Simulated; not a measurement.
# AlAs: the cost of one run

Program: an electronic-structure code through its Python package. The levels of theory stand in the script. These are calculated values, not measurements.

### Step 1. Starting point

It takes space group P6_3mc (No. 186, hexagonal). Conventional cell: a = 4.002 Å, b = 4.002 Å, c = 6.578 Å, α = 90.00°, β = 90.00°, γ = 120.00°. Al (site symmetry 3m) has 4 As at 2.45 to 2.46 Å as nearest neighbours. Around As (site symmetry 3m) lie 4 Al at 2.45 to 2.46 Å.

No structure file is read: the coordinates are typed or built in the script.

### Step 2. Script

The input, lattice_alas.py:

```python
"""How the lattice of AlAs depends on the functional."""

import warnings

import dft as az
import numpy as np

def edges_and_angles(cell):
    cell = np.asarray(cell)
    a, b, c = np.linalg.norm(cell, axis=1)
    cosines = cell[1] @ cell[2] / (b * c), cell[0] @ cell[2] / (a * c), cell[0] @ cell[1] / (a * b)
    return (a, b, c, *np.degrees(np.arccos(cosines)))

warnings.simplefilter("ignore", az.DeckWarning)

lattice = az.Lattice.of(
    (4.002394, 0.0, 0.0),
    (-2.001197, 3.466175, 0.0),
    (0.0, 0.0, 6.577805),
)
sites = [
    ("Al", (1 / 3, 2 / 3, 0.000683)),
    ("Al", (2 / 3, 1 / 3, 0.500683)),
    ("As", (1 / 3, 2 / 3, 0.375317)),
    ("As", (2 / 3, 1 / 3, 0.875317)),
]
alas = az.Crystal(lattice=lattice)
for symbol, position in sites:
    alas = alas.atom(symbol, position)

base = (
    alas.calculation()
    .occupations(az.OccupationsMethod.FIXED)
    .kpoints(mesh=(6, 6, 4), center="gamma")
    .relax(cell=True)
)

levels = [("blyp", "d3bj"), ("pbesol", "none"), ("lda", "none")]
print("level            a       b       c    alpha   beta  gamma  V/atom  steps")
for name, dispersion in levels:
    seen = []
    run = base.functional(name, dispersion=dispersion).session().plan()
    done = run.execute(on_event=lambda e: seen.append(e) if e["event"] == "relax_step" else None)
    cell = done.lattice.cell_ang
    label = name if dispersion == "none" else f"{name}+{dispersion}"
    print("{:13s} {:7.4f} {:7.4f} {:7.4f} {:6.2f} {:6.2f} {:6.2f}".format(label, *edges_and_angles(cell)), f"{abs(np.linalg.det(cell)) / len(done.lattice.sites):7.3f} {len(seen):5d}")
```

### Step 3. The run

Command:

```sh
$ python lattice_alas.py
```

Q: Estimate wall time and peak memory on 1 thread of Arm Neoverse V1, shared host.

About 33 s, with a peak of 0.41 GiB.
